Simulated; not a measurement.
ZrAgAu: from a trial structure to a relaxed crystal

All numbers below come from an electronic-structure code, DFT PBE, scalar-relativistic, plane waves, PAW. Cutoff 420 eV, Γ-centred k mesh, Gaussian smearing, no spin polarisation in the final step.

The start puts ZrAgAu on the sites of a reported KZnP cell (P6_3/mmc, No. 194), with Zr in place of K, Ag in place of Zn, Au in place of P, at a guessed volume.

```xyz
6
Lattice="3.7566 0.0000 0.0000 -1.8783 3.2533 0.0000 0.0000 0.0000 9.3134" Properties=species:S:1:pos:R:3 pbc="T T T"
Zr    0.0000    0.0000    0.0000
Zr    0.0000    0.0000    4.6567
Ag    0.0000    2.1689    6.9850
Ag    1.8783    1.0844    2.3283
Au    0.0000    2.1689    2.3283
Au    1.8783    1.0844    6.9850
```

Cell and atoms relax at zero pressure; the relaxation can't lower the symmetry of the start. After a coarse first stage the cell is made exact in the group found at 0.06 Å.

Formation energies are uncorrected and refer to the elements' standard structures at the same level.

Problem. What does it relax into?

Solution. It keeps P6_3/mmc (No. 194), but not the shape of the type it started on. Conventional cell: a = 4.752 Å, c = 5.790 Å. Zr has 2 Zr at 2.89 Å, 6 Ag at 3.10 Å and 6 Au at 3.10 Å; around Ag lie 5 Au at 2.74–2.89 Å and 6 Zr at 3.10 Å; around Au lie 5 Ag at 2.74–2.89 Å and 6 Zr at 3.10 Å.

```cif
data_structure
_symmetry_space_group_name_H-M 'P6_3/mmc'
_symmetry_Int_Tables_number 194
_cell_length_a 4.7524
_cell_length_b 4.7524
_cell_length_c 5.7899
_cell_angle_alpha 90.000
_cell_angle_beta 90.000
_cell_angle_gamma 120.000
_cell_volume 113.25
loop_
_atom_site_label
_atom_site_type_symbol
_atom_site_symmetry_multiplicity
_atom_site_Wyckoff_symbol
_atom_site_fract_x
_atom_site_fract_y
_atom_site_fract_z
_atom_site_occupancy
Zr1 Zr 2 a 0.00000 0.00000 0.00000 1
Ag1 Ag 2 d 0.33333 0.66667 0.75000 1
Au1 Au 2 c 0.33333 0.66667 0.25000 1
```

Problem. What are its volume, energy, density and gap?

Solution. The volume per atom is 18.87 Å³, the density is 11.61 g/cm³ and the energy over the elements is -0.34 eV/atom. The gap on the 12×12×8 mesh is 0 eV (a metal).

The final run used a 12×12×8 mesh on its 6-atom cell and 0.10 eV smearing. For metals, differences of a few meV/atom aren't resolved. Spin–orbit coupling is left out. Symmetry constrained the relaxation, so the result can be a saddle point.

Cost: 5 runs of about 5.6 core-minutes in all, on Arm Neoverse V1 (shared hosts).